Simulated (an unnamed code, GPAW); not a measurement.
# A Pd chain with a Sn atom on top of one atom: relaxation, then transmission at several levels

Aim: the conductance of a Pd chain with a Sn atom on top of one atom after relaxation, and whether geometry, basis or functional moves it most.

Calculated with GPAW 26.7.0 and the unnamed code; unnamed-code plane waves; relaxation of the junction with the lead ends held, in the first sound run; inputs show where later runs differ.

Report form: the programs' logs are mostly left out.

## 1. Starting point

The cell holds 18 atoms: 17 Pd and 1 Sn. Its edges and angles: a = 9.000 Å, b = 9.000 Å, c = 42.500 Å, α = 90.0°, β = 90.0°, γ = 90.0°. Regions: left lead, 8 atoms (8 Pd); channel, 2 atoms (1 Pd and 1 Sn); right lead, 8 atoms (8 Pd). Vacuum lies along a and b. The structure is stacked along c, and the current runs across the ab planes.

## 2. Relaxation

Transmission follows bond lengths closely, so the atoms between the held lead ends are relaxed first, from a slightly shaken start that lets symmetry break.

Contents of input.yaml:

```yaml
crystal:
  lattice:
    - [9.0, 0.0, 0.0]
    - [0.0, 9.0, 0.0]
    - [0.0, 0.0, 42.5]
  atoms:
    - { symbol: Pd, position: [0.5, 0.5, 0.0294117647] }
    - { symbol: Pd, position: [0.5, 0.5, 0.0882352941] }
    - { symbol: Pd, position: [0.5, 0.5, 0.1470588235] }
    - { symbol: Pd, position: [0.5, 0.5, 0.2058823529] }
    - { symbol: Pd, position: [0.5, 0.5, 0.2647058824] }
    - { symbol: Pd, position: [0.5, 0.5, 0.3235294118] }
    - { symbol: Pd, position: [0.4985588666, 0.4962330108, 0.3828285955] }
    - { symbol: Pd, position: [0.4963072847, 0.5067130519, 0.441828785] }
    - { symbol: Pd, position: [0.4988024569, 0.5019017191, 0.5011375923] }
    - { symbol: Sn, position: [0.7876021207, 0.4969224511, 0.5007518168] }
    - { symbol: Pd, position: [0.5017258021, 0.4990681632, 0.5595944928] }
    - { symbol: Pd, position: [0.5016892477, 0.5035874695, 0.617275836] }
    - { symbol: Pd, position: [0.5, 0.5, 0.6764705882] }
    - { symbol: Pd, position: [0.5, 0.5, 0.7352941176] }
    - { symbol: Pd, position: [0.5, 0.5, 0.7941176471] }
    - { symbol: Pd, position: [0.5, 0.5, 0.8529411765] }
    - { symbol: Pd, position: [0.5, 0.5, 0.9117647059] }
    - { symbol: Pd, position: [0.5, 0.5, 0.9705882353] }
kpoints:
  mp_grid: { grid: [1, 1, 2] }
hamiltonian:
  xc: pbe
scf:
  occupations: { method: fermi_dirac, width: 0.1 }
relax:
  f_tol: 0.03
  max_steps: 80
  constraints: [{ sites: [0, 1, 2, 3, 4, 5, 12, 13, 14, 15, 16, 17] }]
```

The run is started by

```bash
$ dft run input.yaml --threads 4 --pin off --max-ram 8192MiB --backend cpu --events-out ev --progress --plain --runs-dir out
```

Elapsed: 5.1 min, on 4 threads of Intel Xeon Platinum 8375C at 2.90GHz (Ice Lake), shared host; peak memory 5.5 GiB.

Relaxation path:

```
step  energy less that of the first step (eV)  largest force component (eV/Å)
   1                                   0.0000                          1.7240
   2                                  -0.3090                          0.6735
   3                                  -0.7013                          1.0421
   4                                  -1.1020                          0.7666
   5                                  -1.3955                          0.3427
   6                                  -1.4586                          0.3375
   7                                  -1.4850                          0.1021
   8                                  -1.4990                          0.0430
   9                                  -1.5056                          0.0357
  10                                  -1.5064                          0.0323
  11                                  -1.5065                          0.0036
  12                                  -1.5066                          0.0068
  13                                  -1.5069                          0.0074
  14                                  -1.5064                          0.1258
  15                                  -1.5076                          0.0325
  16                                  -1.5085                          0.1150
  17                                  -1.5103                          0.1459
  18                                  -1.5124                          0.2970
  19                                  -1.5203                          0.1363
  20                                  -1.5269                          0.0234
  21                                  -1.5269                          0.0234
```

Relaxation step 14 was tried and not accepted.

The atoms that moved most (Å):

```
atom      dx      dy      dz  length
Sn10  -1.683  -0.630  -0.036   1.797
 Pd9  -1.261   0.647  -0.050   1.418
Pd11  -0.069   0.032  -0.238   0.250
 Pd8   0.001   0.006   0.174   0.174
Pd12  -0.063   0.018  -0.059   0.088
 Pd7  -0.066   0.014   0.054   0.086
```

Final coordinates:

```cif
data_structure
_symmetry_space_group_name_H-M 'P 1'
_symmetry_Int_Tables_number 1
_cell_length_a 9.0000
_cell_length_b 9.0000
_cell_length_c 42.5000
_cell_angle_alpha 90.000
_cell_angle_beta 90.000
_cell_angle_gamma 90.000
_cell_volume 3442.50
loop_
_atom_site_label
_atom_site_type_symbol
_atom_site_fract_x
_atom_site_fract_y
_atom_site_fract_z
_atom_site_occupancy
Pd1 Pd 0.50000 0.50000 0.02941 1
Pd2 Pd 0.50000 0.50000 0.08824 1
Pd3 Pd 0.50000 0.50000 0.14706 1
Pd4 Pd 0.50000 0.50000 0.20588 1
Pd5 Pd 0.50000 0.50000 0.26471 1
Pd6 Pd 0.50000 0.50000 0.32353 1
Pd7 Pd 0.49122 0.49775 0.38410 1
Pd8 Pd 0.49645 0.50733 0.44593 1
Pd9 Pd 0.35869 0.57375 0.49996 1
Sn10 Sn 0.60065 0.42687 0.49991 1
Pd11 Pd 0.49411 0.50259 0.55399 1
Pd12 Pd 0.49469 0.50561 0.61589 1
Pd13 Pd 0.50000 0.50000 0.67647 1
Pd14 Pd 0.50000 0.50000 0.73529 1
Pd15 Pd 0.50000 0.50000 0.79412 1
Pd16 Pd 0.50000 0.50000 0.85294 1
Pd17 Pd 0.50000 0.50000 0.91176 1
Pd18 Pd 0.50000 0.50000 0.97059 1
```

Numbers from this step:

```
free energy         : -124522.3354 eV
smearing term TS    : 1.631 eV
symmetry operations : 1
```

The relaxation lowered the energy of the cell by 1.53 eV.

## 3. Plane-wave reference (PBE)

A plane-wave run comes first: its basis does not favour the atoms, so it serves as the reference for the orbital bases.

This step: unnamed-code plane waves; Landauer transmission by layers, zero bias (unnamed code).

Contents of input.yaml:

```yaml
crystal:
  lattice:
    - [9.0, 0.0, 0.0]
    - [0.0, 9.0, 0.0]
    - [0.0, 0.0, 42.5]
  atoms:
    - { symbol: Pd, position: [0.5, 0.5, 0.0294117647] }
    - { symbol: Pd, position: [0.5, 0.5, 0.0882352941] }
    - { symbol: Pd, position: [0.5, 0.5, 0.1470588235] }
    - { symbol: Pd, position: [0.5, 0.5, 0.2058823529] }
    - { symbol: Pd, position: [0.5, 0.5, 0.2647058824] }
    - { symbol: Pd, position: [0.5, 0.5, 0.3235294118] }
    - { symbol: Pd, position: [0.4912158401, 0.4977508656, 0.3840955147] }
    - { symbol: Pd, position: [0.4964475925, 0.5073264977, 0.4459319548] }
    - { symbol: Pd, position: [0.3586881358, 0.5737517165, 0.4999594479] }
    - { symbol: Sn, position: [0.6006479672, 0.4268698899, 0.4999076877] }
    - { symbol: Pd, position: [0.4941141766, 0.5025916573, 0.5539932731] }
    - { symbol: Pd, position: [0.4946857742, 0.5056101658, 0.6158865569] }
    - { symbol: Pd, position: [0.5, 0.5, 0.6764705882] }
    - { symbol: Pd, position: [0.5, 0.5, 0.7352941176] }
    - { symbol: Pd, position: [0.5, 0.5, 0.7941176471] }
    - { symbol: Pd, position: [0.5, 0.5, 0.8529411765] }
    - { symbol: Pd, position: [0.5, 0.5, 0.9117647059] }
    - { symbol: Pd, position: [0.5, 0.5, 0.9705882353] }
kpoints:
  mp_grid: { grid: [1, 1, 2] }
hamiltonian:
  xc: pbe
scf:
  occupations: { method: fermi_dirac, width: 0.1 }
output:
  transmission:
    leads: [[0, 1]]
    e_range: [-2, 2]
    de: 0.025
    kmesh: [1, 1]
    reduced_basis: true
  write_potential: true
  write_density: true
  volumetric_format: npy
```

The job ended after 3.1 min (4 threads; peak memory 5.7 GiB).

This step gave:

| Quantity | Value |
| --- | --- |
| free energy | -124522.3355 eV |
| lead level | 0 eV from the Fermi level |
| transmission at the Fermi level (one spin) | 1.949 |
| open channels of the lead at the Fermi level (one spin) | 4 |
| step of the potential along the lead | 0.6 meV |
| offset of the lead | 0 Å |
| filling of the lead less its bulk value, in size | 11 meV |
| conductance | 1.914 G₀ |

One spin. Transmission, zone mean against energy, zero at the Fermi level:

energy (eV), transmission, zone mean and a bar from the least value:
```
   -2.000       1.26 #############
   -1.900       1.04 #########
   -1.800       0.93 #######
   -1.700       0.92 #######
   -1.600       0.92 ######
   -1.500       0.84 #####
   -1.400       0.80 ####
   -1.300       1.12 ##########
   -1.250       1.17 ###########
   -1.200       0.98 ########
   -1.100       2.14 #############################
   -1.075       2.21 ##############################
   -1.000       2.10 ############################
   -0.900       2.04 ###########################
   -0.800       2.03 ###########################
   -0.700       1.96 #########################
   -0.600       1.96 #########################
   -0.500       1.62 ###################
   -0.475       2.06 ###########################
   -0.400       1.53 ##################
   -0.300       1.68 ####################
   -0.200       1.94 #########################
   -0.100       2.03 ###########################
    0.000       1.95 #########################
    0.100       1.55 ##################
    0.200       0.65 ##
    0.300       0.80 ####
    0.400       0.84 #####
    0.500       0.86 #####
    0.600       0.86 ######
    0.700       0.86 #####
    0.800       0.85 #####
    0.900       0.84 #####
    1.000       0.82 #####
    1.100       0.81 ####
    1.200       0.78 ####
    1.300       0.77 ####
    1.400       0.74 ###
    1.500       0.72 ###
    1.600       0.69 ##
    1.700       0.66 ##
    1.800       0.63 #
    1.900       0.60 #
    2.000       0.56
```

One spin. Open channels, zone mean against energy, zero at the Fermi level:

energy (eV), open channels, zone mean and a bar from the least value:
```
   -2.000       3.00 ###############
   -1.900       3.00 ###############
   -1.800       3.00 ###############
   -1.700       3.00 ###############
   -1.600       3.00 ###############
   -1.500       3.00 ###############
   -1.400       3.00 ###############
   -1.300       3.00 ###############
   -1.200       3.00 ###############
   -1.100       5.00 ##############################
   -1.000       5.00 ##############################
   -0.900       5.00 ##############################
   -0.800       5.00 ##############################
   -0.700       5.00 ##############################
   -0.600       5.00 ##############################
   -0.500       4.00 ######################
   -0.400       4.00 ######################
   -0.300       4.00 ######################
   -0.200       4.00 ######################
   -0.100       4.00 ######################
    0.000       4.00 ######################
    0.100       4.00 ######################
    0.200       1.00 
    0.300       1.00 
    0.400       1.00 
    0.500       1.00 
    0.600       1.00 
    0.700       1.00 
    0.800       1.00 
    0.900       1.00 
    1.000       1.00 
    1.100       1.00 
    1.200       1.00 
    1.300       1.00 
    1.400       1.00 
    1.500       1.00 
    1.600       1.00 
    1.700       1.00 
    1.800       1.00 
    1.900       1.00 
    2.000       1.00
```

Crystal 0, spin -, k parallel (0, 0); distinct values, listed up to 1.5 1/Å. Table of Im kz of the slowest decaying states by energy, zero at the Fermi level:

```
energy (eV)  decay 1 (Å⁻¹)  decay 2 (Å⁻¹)  decay 3 (Å⁻¹)  decay 4 (Å⁻¹)
     -2.000          0.728          0.817          0.818           1.35
     -1.800          0.678          0.726          0.727           1.33
     -1.600          0.611          0.612          0.624           1.31
     -1.400          0.448          0.449          0.564           1.29
     -1.200         0.0328         0.0431          0.497           1.27
     -1.000          0.418           1.25           1.26           1.37
     -0.800          0.319           1.23           1.24           1.35
     -0.600          0.173           1.21           1.22           1.33
     -0.400          0.400          0.400           1.19           1.20
     -0.200          0.554           1.17           1.17           1.28
      0.000          0.658           1.15           1.15           1.26
      0.200         0.0869         0.0873          0.100          0.736
      0.400          0.177          0.177          0.224          0.798
      0.600          0.228          0.228          0.301          0.850
      0.800          0.263          0.263          0.361          0.895
      1.000          0.289          0.289          0.411          0.933
      1.200          0.307          0.307          0.454          0.967
      1.400          0.320          0.320          0.491          0.972
      1.600          0.327          0.327          0.525          0.944
      1.800          0.330          0.330          0.554          0.914
      2.000          0.327          0.327          0.581          0.884
```

Crystal 0, spin -, k parallel (0, 0). The Re kz of states that move upwards by energy, zero at the Fermi level:

```
energy (eV)  channel 1 (Å⁻¹)  channel 2 (Å⁻¹)  channel 3 (Å⁻¹)  channel 4 (Å⁻¹)  channel 5 (Å⁻¹)
    -2.0000           -0.781           -0.780            0.603                -                -
    -1.7500           -0.694           -0.694            0.646                -                -
    -1.5000           -0.615           -0.615            0.689                -                -
    -1.2500           -0.542           -0.541            0.735                -                -
    -1.0000           -0.470           -0.470            0.492            0.492            0.783
    -0.7500           -0.398           -0.398            0.825            0.825            0.837
    -0.5000           -0.325           -0.324           0.0784            0.898                -
    -0.2500           -0.244           -0.243            0.308            0.974                -
     0.0000           -0.141           -0.140            0.425             1.08                -
     0.2500            0.513                -                -                -                -
     0.5000            0.584                -                -                -                -
     0.7500            0.644                -                -                -                -
     1.0000            0.695                -                -                -                -
     1.2500            0.740                -                -                -                -
     1.5000            0.781                -                -                -                -
     1.7500            0.818                -                -                -                -
     2.0000            0.853                -                -                -                -
```

The electrostatic potential energy of an electron (with the applied field's), less the Fermi level, planar mean oscillates, so the rows of the table below give means over windows of 2.51 Å about each position, cut where the curve ends. Its first 14 maxima inside the range that stand out by 2 % of the span (Å: eV): 2.5: 5.04, 5.0: 5.04, 7.5: 5.03, 10.0: 5.03, 12.5: 5.00, 15.1: 4.96, 17.6: 4.84, 19.9: 4.21, 22.6: 4.21, 24.9: 4.85, 27.4: 4.96, 30.0: 5.00, 32.5: 5.03, 35.0: 5.03. Its first 14 minima: 1.2: 3.42, 3.7: 3.42, 6.2: 3.41, 8.7: 3.40, 11.2: 3.39, 13.7: 3.34, 16.4: 3.25, 19.0: 3.11, 21.2: 1.93, 23.5: 3.11, 26.1: 3.25, 28.8: 3.34, 31.3: 3.39, 33.8: 3.40.

The electrostatic potential energy of an electron (with the applied field's), less the Fermi level, planar mean by z; means over each step:

z (Å), electrostatic potential energy of an electron (with the applied field's), less the Fermi level, planar mean (eV) and a bar from the least value:
```
     1.25       4.29 ##############################
     3.76       4.29 ##############################
     6.27       4.29 ##############################
     8.79       4.28 ##############################
    11.29       4.27 ##############################
    13.80       4.22 #############################
    16.31       4.13 ###########################
    18.82       3.92 ######################
    21.33       2.88 
    23.84       3.97 #######################
    26.35       4.14 ###########################
    28.86       4.23 #############################
    31.37       4.27 ##############################
    33.88       4.28 ##############################
    36.40       4.29 ##############################
    38.91       4.29 ##############################
    41.41       4.19 ############################
```

The valence density, planar mean oscillates, so the rows of the table below give means over windows of 2.51 Å about each position, cut where the curve ends. Its first 14 maxima inside the range that stand out by 2 % of the span (Å: e/Å³): 1.2: 0.209, 3.7: 0.209, 6.2: 0.210, 8.7: 0.210, 11.2: 0.211, 13.7: 0.211, 16.4: 0.209, 18.9: 0.210, 21.2: 0.370, 23.6: 0.210, 26.1: 0.209, 28.8: 0.211, 31.3: 0.211, 33.8: 0.210. Its first 14 minima: 2.5: 0.0148, 5.0: 0.0149, 7.5: 0.0149, 10.0: 0.0149, 12.5: 0.0150, 15.1: 0.0133, 17.7: 0.0124, 20.1: 0.0307, 22.4: 0.0305, 24.8: 0.0124, 27.4: 0.0133, 30.0: 0.0150, 32.5: 0.0149, 35.0: 0.0149.

The valence density, planar mean by z; means over each step:

```
z (Å)  valence density, planar mean (e/Å³)
 1.25                               0.0886
 3.76                               0.0886
 6.27                               0.0886
 8.79                               0.0886
11.29                               0.0886
13.80                               0.0884
16.31                               0.0882
18.82                               0.0911
21.33                                0.155
23.84                               0.0899
26.35                               0.0881
28.86                               0.0885
31.37                               0.0886
33.88                               0.0886
36.40                               0.0886
38.91                               0.0886
41.41                               0.0992
```

T at the Fermi level is 1.95 of 4 open channels a spin.

[end of part 1 of 3]

[Logs are printed without paths, hosts, clocks, repeated set-up lines and the standing remarks that a program may print on its own settings, such as how far it seeks lower states.]

[Hosts, paths, dates, database ids (printed as entryN), source tags and the programs' standing remarks are cut or masked in the printed files.]
